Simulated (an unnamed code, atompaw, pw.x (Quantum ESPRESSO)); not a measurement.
Equation-of-state test of one PAW (atompaw) potential (beryllium)

* Element: Be
* Generator: atompaw 4.2.0.5
* Type: PAW
* Functional: PBE
* Relativity: scalar-relativistic
* Frozen core: [He]
* Valence charge: 2
* Reference configuration: 2s2 2p0
* Partial waves: 2s (bound): rc 3.00 bohr; 2s channel at 3.1 Ry: rc 3.00 bohr; 2p (bound, empty): rc 3.00 bohr; 2p channel at 1 Ry: rc 3.00 bohr; 3d channel at 0.35 Ry: rc 3.00 bohr; 3d channel at 3.1 Ry: rc 3.00 bohr
* Local potential: bessel scheme, radius 2.55 bohr
* Core correction: smooth core density matched at 2.65 bohr
* Augmentation charge: sinc compensation charge, radius 2.25 bohr; PAW radius 3.00 bohr; waves and projectors: custom rrkj gramschmidtortho

Atomic tests: cutoffs needed: 6 Ry and 6 Ry (the cutoffs (Ry, on a coarse ladder) from which the occupation-weighted sum of valence levels, in a spherical-Bessel basis at the reference potential, stays within 10 and 1 mRy of its value at 400 Ry); ghost test: no extra level below or beside the all-electron valence levels (s, p, d, f tested) (spherical-Bessel basis up to 400 Ry, 20 bohr box); lowest eigenvalue of the overlap operator: 0.47 (s channel).

Crystal test: bcc Be in pw.x 7.5, no spin, 18³ k-points, Fermi–Dirac smearing 0.01 Ry, cutoffs 40/400 Ry. The reference is all-electron LAPW (unnamed code) with the same functional, mesh and smearing; V0 and B0 come from Birch–Murnaghan fits to the pressures at five volumes. Errors are pseudo minus all-electron; Δ is the rms difference of the E(V) curves that follow from these fits, minima aligned, over ±6 % about the mean V0. Mesh and smearing are coarse, so the numbers serve the comparison and aren't converged zero-temperature values; the lattice is a test structure that the element need not adopt.

All-electron: a0 = 2.501 Å (V0 = 7.82 Å³/atom), B0 = 122.0 GPa.

How far does the potential miss the all-electron equation of state?

mean pressure error (GPa): +3.01; a0 (Å): 2.519; a0 error (%): +0.69; B0 error (%): +11.8; Δ (meV/atom): 4.8. The largest radius (3.00 bohr) exceeds half the bond length (2.05 bohr), so the spheres overlap, which is one possible source of error among others. This is a poor potential for the solid.

```json
{"V (Å³/atom)": "7.430", "P all-electron (GPa)": "6.89", "P pseudo (GPa)": "11.21"}
{"V (Å³/atom)": "7.625", "P all-electron (GPa)": "3.27", "P pseudo (GPa)": "6.87"}
{"V (Å³/atom)": "7.821", "P all-electron (GPa)": "0.04", "P pseudo (GPa)": "2.99"}
{"V (Å³/atom)": "8.017", "P all-electron (GPa)": "-2.85", "P pseudo (GPa)": "-0.49"}
{"V (Å³/atom)": "8.212", "P all-electron (GPa)": "-5.43", "P pseudo (GPa)": "-3.60"}
```

At the middle volume, how do free energy and pressure move when the wave cutoff is lowered (ecutrho held at 400 Ry)?

```
cutoff (Ry)  shift of F (meV/atom)  shift of P (GPa)
         18                   +1.1             +0.01
         24                   +0.2             -0.01
         32                   +0.0             -0.00
```

The run at the middle volume (195 k-points, 6 iterations) took about 15 s on one core of a shared host (Intel(R) Xeon(R) Processor @ 2.60GHz, 24 threads, 32 GiB, load 20).
